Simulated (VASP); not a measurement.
The system is NbB5.

```
CELL_PARAMETERS angstrom
4.36377 0.00000 0.00000
-2.18188 3.77913 0.00000
0.00000 0.00000 3.31458
ATOMIC_POSITIONS crystal
Nb 0.00000 0.00000 0.00000
B 0.00000 0.50000 0.50000
B 0.33333 0.66667 0.00000
B 0.66667 0.33333 0.00000
B 0.50000 0.00000 0.50000
B 0.50000 0.50000 0.50000
```

The cell was built by a generator and needn't be a form met in nature.

The cell isn't the ideal one: species swapped into the SrCu5 type (P6/mmm, No. 191).

- Program: VASP 6.6.1
- Task: relaxation of cell and atoms
- Functional: PBE
- Potentials or basis: VASP PAW PBE potentials, release 64 (Nb_sv, B)
- Cutoff: 600 eV
- k mesh: 6 × 6 × 6
- Occupations: gaussian, width 0.1 eV
- Spin: no spin polarisation

At the start: pressure -35.4 GPa; volume 9.11 Å³/atom.

Task: Where does the relaxation end?

Result: Over 7 steps the energy falls by 262.2 meV/atom and the volume is 7.56 Å³/atom (-17.0 %); space group P6/mmm (No. 191, to 0.05 Å).

Step by step:
```
step  energy change (eV)  largest force (eV/Å)  pressure (GPa)  volume (Å³)
   1              0.0000                0.0000          -35.42        54.66
   2             -0.9461                0.0000           42.31        40.14
   3             -1.5086                0.0000            3.09        44.78
   4             -1.5680                0.0000            1.70        45.14
   5             -1.5714                0.0000            1.85        45.08
   6             -1.5723                0.0000           -1.25        45.59
   7             -1.5731                0.0000            0.01        45.38
```

Final structure:
```xyz
6
Lattice="4.2205 0.0000 0.0000 -2.1103 3.6551 0.0000 0.0000 0.0000 2.9418" Properties=species:S:1:pos:R:3 pbc="T T T"
Nb    0.0000    0.0000    0.0000
B    -1.0551    1.8275    1.4709
B     0.0000    2.4367    0.0000
B     2.1103    1.2184    0.0000
B     2.1103    0.0000    1.4709
B     1.0551    1.8275    1.4709
```

Caveat: the volume moved by over 15 % at a fixed basis, so the end points are rough.

Cost: the PBE cell relaxation behind this (6 atoms in its input) took 74 s of wall time on one MPI rank of Intel Xeon 6975P-C (Granite Rapids). Launch command: `mpirun -np 1 vasp_std > vasp.out`. The host was shared, so the time is rough.
